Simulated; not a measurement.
# Rb2S: response at fixed volumes, part 2 of 2

Aim: for Rb2S, find the volume at zero pressure and compute its response at set volumes.

DFT PBEsol, scalar-relativistic, plane waves, PAW. The cell was made up by rule, so the compound may not exist in this form.

## 6. Phonons at Γ at 1.000 V0

Input file input.yaml:

```yaml
crystal:
  lattice:
    - [0.0, 3.84, 3.84]
    - [3.84, 0.0, 3.84]
    - [3.84, 3.84, 0.0]
  atoms:
    - { symbol: S, position: [0.0, 0.0, 0.0] }
    - { symbol: Rb, position: [0.25, 0.25, 0.25] }
    - { symbol: Rb, position: [0.75, 0.75, 0.75] }
basis:
  ecutwfc: 420
kpoints:
  mp_grid: { grid: [6, 6, 6] }
hamiltonian:
  xc: pbesol
scf:
  occupations: { method: fixed }
output:
  eigenvalues: true
phonons:
  method: dfpt
  dielectric: true
  rigid_motions: translations
  eigenvectors: true
```

The run is started by

```bash
$ dft run input.yaml --threads 1 --pin off --max-ram 1228MiB --backend cpu --events-out ev --progress --plain --runs-dir out
```

The program printed:

```text
Warning: RAYON_NUM_THREADS=1 ignored (pool sized by the plan → 1); use --threads N
Engine: dft, x86_64-unknown-linux-gnu
Pseudopotentials: kind: paw
Pseudopotential: S, paw, valence charge 6, recommended cutoff 420 eV (normal), S.paw
Pseudopotential: Rb, paw, valence charge 9, recommended cutoff 420 eV (normal), Rb.paw
Functional definition: PBEsol
  exchange = pbesol_x
  correlation = pbesol_c
Crystal: 3 atoms, lattice volume = 113.246 Å³
Basis set: ecut = 420 eV, 2229 PW (Γ), exchange–correlation on 80×80×80 points (8 copies of the dense FFT grid, shifted against one another)
Bands: 16, of which v1, the nominal top of the filled ones, is band 12 counted from 1 (11 counted from 0)
Symmetry: 48 space group operations
k-points: 46 of 216 (irreducible under 4 space group operations, time reversal used)
Non-local potential: S, projectors of the file, l = 0: 2, l = 1: 2, l = 2: 2
Non-local potential: Rb, projectors of the file, l = 0: 3, l = 1: 2, l = 2: 2
PAW form: soft (Blöchl's): semilocal exchange-correlation on the pseudo side does not see the compensation charge
PAW frozen core: S, regenerated for the run's functional, and the local potential with it (the file was generated under x = pbe(κ = 0.804, μ = 0.2195149727645171), c = pbe(β = 0.06672455060314922))
PAW frozen core: Rb, regenerated for the run's functional, and the local potential with it (the file was generated under x = pbe(κ = 0.804, μ = 0.2195149727645171), c = pbe(β = 0.06672455060314922))
PAW one-centre angular grid: S, 110 points (default); XC on 64 Gauss nodes
PAW one-centre angular grid: Rb, 110 points (default); XC on 64 Gauss nodes
Initial density: superposition of atomic densities (neutral atoms: chi_scale 0, normalization atom), corrected by the library's trained network
Initial wavefunctions: pseudopotential atomic-orbital guess
Functional: x = pbesol(κ = 0.804, μ = 0.12345679012345678), c = pbesol(β = 0.046)
SCF iter   1: F=—  HF=-7321.975127 eV  |F-HF|=—  |Δ(HF+E_count)|=         —  Δρ=2.62e-3  dr2=1.62e-2  ethr=1.77e-3  ⟨swp⟩=6.0  Hψ=3625  notcnv=0  defer=78
preconditioner: auto → none  [insulator: Δε(μ)=1.904 eV  Ē_g=12.023 eV  n_scr=14 (ndim 8)  ℏωp=15.6 eV  f_vac=0.123  ε∞_Penn≈2.7]
SCF iter   2: F=—  HF=-7321.972868 eV  |F-HF|=—  |Δ(HF+E_count)|=   2.26e-3  Δρ=1.36e-3  dr2=3.54e-3  ethr=6.73e-5  ⟨swp⟩=2.7  Hψ=1422  notcnv=0  defer=87
SCF iter   3: F=—  HF=-7321.971899 eV  |F-HF|=—  |Δ(HF+E_count)|=   9.68e-4  Δρ=4.38e-4  dr2=1.20e-4  ethr=1.48e-5  ⟨swp⟩=2.0  Hψ=1017  notcnv=0  defer=87
SCF iter   4: F=—  HF=-7321.971953 eV  |F-HF|=—  |Δ(HF+E_count)|=   5.41e-5  Δρ=5.59e-5  dr2=2.99e-6  ethr=5.02e-7  ⟨swp⟩=3.0  Hψ=1241  notcnv=0  defer=85
SCF iter   5: F=—  HF=-7321.971958 eV  |F-HF|=—  |Δ(HF+E_count)|=   4.33e-6  Δρ=5.46e-6  dr2=5.13e-8  ethr=1.24e-8  ⟨swp⟩=2.8  Hψ=1221  notcnv=0  defer=22
SCF iter   6: F=—  HF=-7321.971960 eV  |F-HF|=—  |Δ(HF+E_count)|=   2.21e-6  Δρ=2.00e-6  dr2=5.35e-9  ethr=2.14e-10  ⟨swp⟩=2.0  Hψ=1263  notcnv=0
SCF iter   7: F=—  HF=-7321.971960 eV  |F-HF|=—  |Δ(HF+E_count)|=   9.40e-9  Δρ=3.12e-7  dr2=1.76e-10  ethr=2.23e-11  ⟨swp⟩=2.0  Hψ=1206  notcnv=0
SCF iter   8: F=-7321.971960 eV  HF=-7321.971960 eV  |F-HF|=9.09e-13  |Δ(HF+E_count)|=  1.16e-10  Δρ=6.96e-8  dr2=5.64e-12  ethr=1.00e-12  ⟨swp⟩=9.5  Hψ=5156  notcnv=0
SCF 1 converged in 8 iterations: F = -7321.971960 eV  dr2 = 5.64e-12
NSCF: frozen V_eff on 2 k-points
DFPT response loops at Γ: preconditioner auto → none (the input reference at scf.mixing.eps_inf says where Resta's filter doesn't serve); β = 0.50; Broyden in place of MSR1
── the response to a field inside a basis, on 6×6×6 k-points: an SCF that follows is theirs, and a resumed run solves both again ──
Bands: 13, of which v1, the nominal top of the filled ones, is band 12 counted from 1 (11 counted from 0)
k-points: 28 of 216 (irreducible under 12 space group operations)
Initial density: handed on by an earlier stage of this run
Initial wavefunctions: pseudopotential atomic-orbital guess (no wavefunctions were taken with the density)
Eigensolver: Dense (28 Hₖ)
SCF iter   1: F=—  HF=-7321.969466 eV  |F-HF|=—  |Δ(HF+E_count)|=         —  Δρ=5.25e-5  dr2=5.47e-7  ethr=1.00e-1
preconditioner: auto → none  [insulator: Δε(μ)=2.158 eV  Ē_g=10.625 eV  n_scr=14 (ndim 8)  ℏωp=15.6 eV  f_vac=0.122  ε∞_Penn≈3.2]
SCF iter   2: F=—  HF=-7321.969467 eV  |F-HF|=—  |Δ(HF+E_count)|=   6.52e-7  Δρ=2.58e-5  dr2=1.20e-7  ethr=2.28e-9
SCF iter   3: F=-7321.969467 eV  HF=-7321.969467 eV  |F-HF|=1.31e-8  |Δ(HF+E_count)|=   2.48e-7  Δρ=2.88e-6  dr2=1.71e-8  ethr=5.02e-10
SCF 1 converged in 3 iterations: F = -7321.969467 eV  dr2 = 1.71e-8
DFPT response loops at Γ: mixed as the last ones told, above
SCF converged after 8 iterations
Free energy (F): -7321.971960 eV
Harris-Foulkes:  -7321.971960 eV  (|F-HF|=9.09e-13)
Internal energy: -7321.971960 eV  (E = F + TS)
E sigma→0 (E₀):  -7321.971960 eV
Fermi energy:    3.323937 eV
--- Per-component energies (eV) ---
  E_band       = -168.245936
  E_kinetic    = 493.085563
  E_local      = -1275.236827  (includes V_loc(G=0)·N_el)
  E_nonlocal   = 377.913144
  E_hartree    = 339.274999
  E_xc         = -355.792867
  E_vxc        = -361.464499  (∫ρ·V_xc dr)
  E_paw        = -5722.594049  (= ΣΔE_a)
  E_vpaw       = -81.093382  (= ΣTr[D̂ρ^β])
  E_aug_tail   = -0.000001  (compensation charges beyond the density's cutoff)
  E_ewald      = -1178.931213
  E_core_change = 0.309291  (= ΣΔE_core)
  E_smearing   = -0.000000  (= −TS)
  E_closure    = 0.000000  (closes the sum)
  Σ components = -7321.971960   (vs F -7321.971960, Δ=0.00e0)
--- Band table (eV; the first three rows and the last of 46) ---
  k-point 0: bands = ["-22.8016", "-22.6695", "-7.0901", "-7.0901", "-7.0901", "-6.6720", "-6.6720", "-6.6720", "-6.3417", "2.8981", "2.8981", "2.8981", "5.3168", "7.9582", "7.9582", "10.0553"]
  k-point 1: bands = ["-22.7924", "-22.6780", "-7.1013", "-7.0673", "-7.0673", "-6.9110", "-6.7053", "-6.7053", "-6.0838", "2.7975", "2.9549", "2.9549", "5.8666", "8.0796", "8.0796", "9.4613"]
  k-point 2: bands = ["-22.7674", "-22.7014", "-7.2865", "-7.0015", "-7.0015", "-6.9635", "-6.7921", "-6.7921", "-5.8356", "2.7589", "3.0729", "3.0729", "6.8631", "8.4143", "8.4143", "8.7439"]
  k-point 45: bands = ["-22.7335", "-22.7334", "-7.6135", "-7.2149", "-6.9306", "-6.9198", "-6.6223", "-6.6145", "-5.7461", "2.8932", "2.9666", "3.2593", "6.7627", "8.4345", "8.6252", "9.1853"]
--- Phonons (Γ-DFPT): 2 representative perturbations + reference, on 46 of 216 k-points (Σ response iterations 6) ---
  k mesh reduced under 4 symmetry operations, with k and −k counted as one. Each operation leaves every solved perturbation unchanged. A smaller set is not considered because the run solves the response to a homogeneous field
  ASR residual: 1.878e-4 → 0.000e0 eV/Å²; symmetrization residual: 3.426e-6 eV/Å²
  ASR residual per site (eV/Å²): 1.48e-5 1.88e-4 1.88e-4
  Γ frequencies (cm⁻¹): 0.00 0.00 0.00 81.77 81.77 81.77 144.65 144.65 144.65
  ε∞ (high-frequency dielectric tensor):
        3.263771     0.000000     0.000000
        0.000000     3.263771     0.000000
        0.000000     0.000000     3.263771
  ε⁰ (static dielectric tensor: ions relaxed, cell fixed):
        6.320159     0.000000    -0.000000
        0.000000     6.320159     0.000000
       -0.000000     0.000000     6.320159
  ε⁰ − ε∞ (ionic part):
        3.056388     0.000000    -0.000000
        0.000000     3.056388     0.000000
       -0.000000     0.000000     3.056388
  softest optical mode at Γ: 81.77 cm⁻¹; the repairs (sum rule, projections) moved no ω² at Γ by more than (0.93 cm⁻¹)²
  Born effective charges Z* (e; rows j = field, columns β = displacement):
    site 0:
        -1.99329    0.00000   -0.00000
         0.00000   -1.99329    0.00000
         0.00000    0.00000   -1.99329
    site 1:
         0.99665   -0.00000    0.00000
        -0.00000    0.99665   -0.00000
         0.00000   -0.00000    0.99665
    site 2:
         0.99665   -0.00000    0.00000
        -0.00000    0.99665   -0.00000
        -0.00000   -0.00000    0.99665
  Z* charge neutrality: 1.525e-3 e pre-enforcement
  solved inside a basis spanned on kpoints, on 6×6×6 k-points, its susceptibility summed on 10×10×10: ε∞ is read to err by 7.3e-3, Z* by 1.0e-2 e (field_mesh: kpoints solves on kpoints); Z* is corrected for what the basis lacks
  optical modes at Γ without the LO–TO term, one row a degenerate level:
      ω (cm⁻¹)  modes    IR ((D/Å)²/amu)
         81.77      3             0.0000
        144.65      3            10.1863
  optical modes at Γ + LO–TO along q̂ = [1.0000, 0.0000, 0.0000]:
      ω (cm⁻¹)  modes    IR ((D/Å)²/amu)
         81.77      3             0.0000
        144.65      2             6.7908
        201.29      1             3.3954
  optical modes at Γ + LO–TO along q̂ = [0.0000, 1.0000, 0.0000]:
      ω (cm⁻¹)  modes    IR ((D/Å)²/amu)
         81.77      3             0.0000
        144.65      2             6.7908
        201.29      1             3.3954
  optical modes at Γ + LO–TO along q̂ = [0.0000, 0.0000, 1.0000]:
      ω (cm⁻¹)  modes    IR ((D/Å)²/amu)
         81.77      3             0.0000
        144.65      2             6.7908
        201.29      1             3.3954
```

Run time: 38 s. Hardware: 1 thread of an x86-64 CPU, shared host; peak memory 0.81 GiB.

Optical levels at the zone centre, without the three acoustic modes and without the macroscopic field of LO modes (i: imaginary):

```csv
cm⁻¹,meV,modes,IR intensity ((D/Å)²/amu)
82,10.1,3,0.00
145,17.9,3,10.19
```

Displacements in the lowest optical mode (82 cm⁻¹), eigenvector over the root of the mass, scaled so that the longest move is 1. It is one member of a degenerate level, so its direction within the level is arbitrary.

```csv
atom,x,y,z
S1,0.00,0.00,0.00
Rb2,0.60,-0.79,-0.15
Rb3,-0.60,0.79,0.15
```

Displacements in the highest mode (145 cm⁻¹), eigenvector over the root of the mass, scaled so that the longest move is 1. It is one member of a degenerate level, so its direction within the level is arbitrary.

```csv
atom,x,y,z
S1,0.00,0.00,1.00
Rb2,0.00,0.00,-0.19
Rb3,0.00,0.00,-0.19
```

Born effective charges (e), diagonal parts, one row a distinct site:

```
atom   Z*xx   Z*yy   Z*zz   mean
  S1  -1.99  -1.99  -1.99  -1.99
 Rb2   1.00   1.00   1.00   1.00
```

Each polar mode adds Δε = (4.92064×10⁷/V)·S/ν² along x (S its oscillator strength in e²/amu, ν in cm⁻¹, V = 113.25 Å³):

```csv
ν (cm⁻¹),S_xx,Δε
144.7,0.1472,3.06
```

The sum is 3.06; with ε∞,xx = 3.26 that makes 6.32, and the run's static tensor has 6.32.

For a wave vector along x the longitudinal modes lie at 201 cm⁻¹. The Lyddane–Sachs–Teller product Π(ν_LO/ν_TO)² = 1.94 matches ε0/ε∞ = 1.94.

## 7. Results

This closing draws on all 2 parts.

| quantity | value |
| --- | --- |
| reference volume V0, last point of the coarse search | 37.75 Å³/atom at 0.0 GPa |
| pressure, gap at 1.000 V0 | 0.0 GPa, 1.99 eV |
| optical modes at Γ (without the LO field) | 82 to 145 cm⁻¹ |
| ε∞, principal values | 3.26 |
| ε0 with the ions free | 6.3 |
| mean Born charges | S -1.99, Rb +1.00 e |
| LO modes for q along x | 201 cm⁻¹ |

What this shows: No zone-centre mode is imaginary. That tests stability at Γ alone. Of the static screening, 48 % comes from the ions' motion.

The gaps are Kohn-Sham values of a semilocal functional, not quasiparticle or optical gaps. Such gaps usually fall short of the measured ones.
